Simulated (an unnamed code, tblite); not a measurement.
# CaMg₂Bi₂ with GFN1-xTB from a Python script

These are simulated results from tblite 0.8.0, not measurements. The cell was built from a prototype and was relaxed with r2SCAN in plane waves (unnamed code). It may be hypothetical. All runs are without spin polarisation.

It is trigonal, P-3m1 (No. 164); conventional cell a = 4.752 Å, c = 7.700 Å, 30.12 Å³ an atom. Around Ca lie 6 Bi at 3.32 Å; around Mg lie 4 Bi at 2.92–2.97 Å; around Bi lie 4 Mg at 2.92–2.97 Å and 3 Ca at 3.32 Å.

tblite solves periodic systems at the zone centre alone, so the script builds a cluster of 2×2×2 conventional cells (40 atoms), which folds in a coarse mesh of k points.

run.py reads:

```python
import json
from ase import Atoms
from ase.build import make_supercell
from ase.units import Bohr, GPa, Hartree
from tblite.interface import Calculator

atoms = Atoms(['Ca', 'Mg', 'Mg', 'Bi', 'Bi'],
              cell=[[4.75218492, 0.0, 0.0], [-2.37609246, 4.11551286, 0.0], [0.0, 0.0, 7.69984099]],
              scaled_positions=[[0.0, 0.0, 0.0], [0.333333333, 0.666666667, 0.628273075], [0.666666667, 0.333333333, 0.371726925], [0.333333333, 0.666666667, 0.242043479], [0.666666667, 0.333333333, 0.757956521]],
              pbc=True)
cluster = make_supercell(atoms, [[2, 0, 0], [0, 2, 0], [0, 0, 2]])
calc = Calculator('GFN1-xTB', cluster.numbers, cluster.positions / Bohr, lattice=cluster.cell[:] / Bohr, periodic=cluster.pbc)
calc.set('temperature', 0.02 / Hartree)
calc.set('max-iter', 150)
res = calc.singlepoint()
levels = res.get('orbital-energies') * Hartree
nv = round(res.get('orbital-occupations').sum() / 2)
cells = len(cluster) // len(atoms)
out = {'energy_per_cell': res.get('energy') * Hartree / cells, 'homo': levels[nv - 1], 'lumo': levels[nv],
       'stress': (-res.get('virial') * Hartree / cluster.get_volume() / GPa).tolist(), 'charges': res.get('charges')[:len(atoms)].tolist(), 'electrons': 2 * nv / cells}
json.dump(out, open('results.json', 'w'))
for key, value in out.items():
    print(key, value)
```

Command: `python run.py`.

What it printed:

```
------------------------------------------------------------
  cycle        total energy    energy error   density error
------------------------------------------------------------
      1     -51.86525153205  -5.1630158E+01   5.5855164E-01
      2     -51.90441542790  -3.9163896E-02   3.6273746E-01
      3     -51.67172172992   2.3269370E-01   2.5539629E-01
      4     -52.10602533809  -4.3430361E-01   8.1343970E-02
      5     -52.15491620786  -4.8890870E-02   1.5266557E-02
      6     -52.14119411937   1.3722088E-02   2.5657425E-02
      7     -52.15298946878  -1.1795349E-02   1.7259170E-02
      8     -52.13970208231   1.3287386E-02   2.6764755E-02
      9     -52.15681231100  -1.7110229E-02   5.7127445E-03
     10     -52.15706398547  -2.5167447E-04   3.8220840E-04
     11     -52.15706225957   1.7258952E-06   8.0947742E-04
     12     -52.15706357575  -1.3161800E-06   4.9668774E-04
     13     -52.15706536250  -1.7867451E-06   3.2564127E-05
     14     -52.15706538525  -2.2754207E-08   1.0344226E-05
------------------------------------------------------------

energy_per_cell -177.4082550120268
homo -8.123445256527715
lumo -8.058792939356438
stress [[9.676300450765105, -0.00016718308681566824, -1.5313409380506313e-06], [-0.00016718308681529684, 9.676107280039558, -1.6185570109000288e-06], [-1.5313409382154171e-06, -1.6185570108802497e-06, 0.1674926558954349]]
charges [0.11160303697904905, 0.00588147838424824, 0.005888988547250729, -0.06170956666483307, -0.06174592658748468]
electrons 16.0
```

The cycle table is in hartree for the whole cluster, and the lines after it are in eV (the energy for one cell). The printed stress is in GPa and positive in compression, and the pressure is its mean diagonal.

GFN1-xTB gives a gap of 0.06 eV. On the same cell, plane-wave PBE (unnamed code, 6×6×4 k points and the special points) gives a gap of 0.52 eV and r2SCAN a gap of 1.10 eV; on shared hosts these took about 8.1 and 17 core-seconds on the 5-atom cell. Spin-orbit coupling, left out in all these runs, can cut or reorder the gap by tenths of an eV, up to about 1 eV with Pb or Bi.

The same script was run on cells scaled at fixed shape and fractional coordinates:

| volume (Å³/atom) | energy (meV/atom) | pressure (GPa, positive in compression) | gap (eV) |
| --- | --- | --- | --- |
| 26.50 | 232.4 | 15.01 | 0.08 |
| 28.31 | 92.5 | 10.08 | 0.08 |
| 30.12 | 0.0 | 6.51 | 0.06 |
| 31.93 | -57.9 | 3.90 | 0.05 |
| 33.73 | -91.3 | 2.14 | 0.02 |

The minimum lies beyond the largest of these volumes.

xTB was fitted mostly to molecules, and a small cluster samples few k points, so gaps, pressures and kinks along a curve can be far from a solid's.

Spin-orbit coupling is left out; in compounds of Pb, Bi, Tl or Hg it can lower a gap by up to about 1 eV, split its edges or invert the bands.
